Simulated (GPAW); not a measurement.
Sc2C:

```
Sc C
1.0
     0.00000    2.82095    2.82095
     2.82095    0.00000    2.82095
     2.82095    2.82095    0.00000
Sc C
2 1
Direct
  0.75000 0.75000 0.75000
  0.25000 0.25000 0.25000
  0.00000 0.00000 0.00000
```

The cell was built by a generator and needn't be a form met in nature.

| Item | Value |
| --- | --- |
| Program | GPAW 26.7.0 |
| Task | relaxation of cell and atoms |
| Functional | PBEsol |
| Dispersion | D3(BJ) |
| Potentials or basis | PAW data sets generated in the run's folder for this functional |
| Cutoff | 800 eV |
| Basis | pw |
| k mesh | 8 × 8 × 8 |
| Occupations | fermi-dirac, width 0.05 eV |
| Spin | no spin polarisation |

At the start: pressure -8.1 GPa; volume 14.97 Å³/atom.

Problem. Where does the relaxation end?

Solution. Over 4 steps the energy falls by 25.7 meV/atom and the volume is 13.99 Å³/atom (-6.5 %); space group Fm-3m (No. 225, to 0.05 Å).

The path:
```csv
step,energy change (eV),largest force (eV/Å),pressure (GPa),volume (Å³)
1,0.0000,0.0000,-8.10,44.90
2,-0.0224,0.0000,-6.95,44.41
3,-0.0768,0.0000,0.52,41.80
4,-0.0771,0.0000,-0.03,41.96
```

Final structure:
```cif
data_structure
_symmetry_space_group_name_H-M 'P 1'
_symmetry_Int_Tables_number 1
_cell_length_a 3.9006
_cell_length_b 3.9006
_cell_length_c 3.9006
_cell_angle_alpha 60.000
_cell_angle_beta 60.000
_cell_angle_gamma 60.000
_cell_volume 41.96
loop_
_atom_site_label
_atom_site_type_symbol
_atom_site_fract_x
_atom_site_fract_y
_atom_site_fract_z
_atom_site_occupancy
Sc1 Sc 0.75000 0.75000 0.75000 1
Sc2 Sc 0.25000 0.25000 0.25000 1
C1 C 0.00000 0.00000 0.00000 1
```

Caveat: the real-space grid changes only in steps as the cell moves; pairwise dispersion overbinds metals, which lowers pressure and volume.

The PBEsol+D3(BJ) cell relaxation behind this (3 atoms in its input) took 2 min of wall time on one thread of Arm Neoverse V2. The host was shared with other jobs.
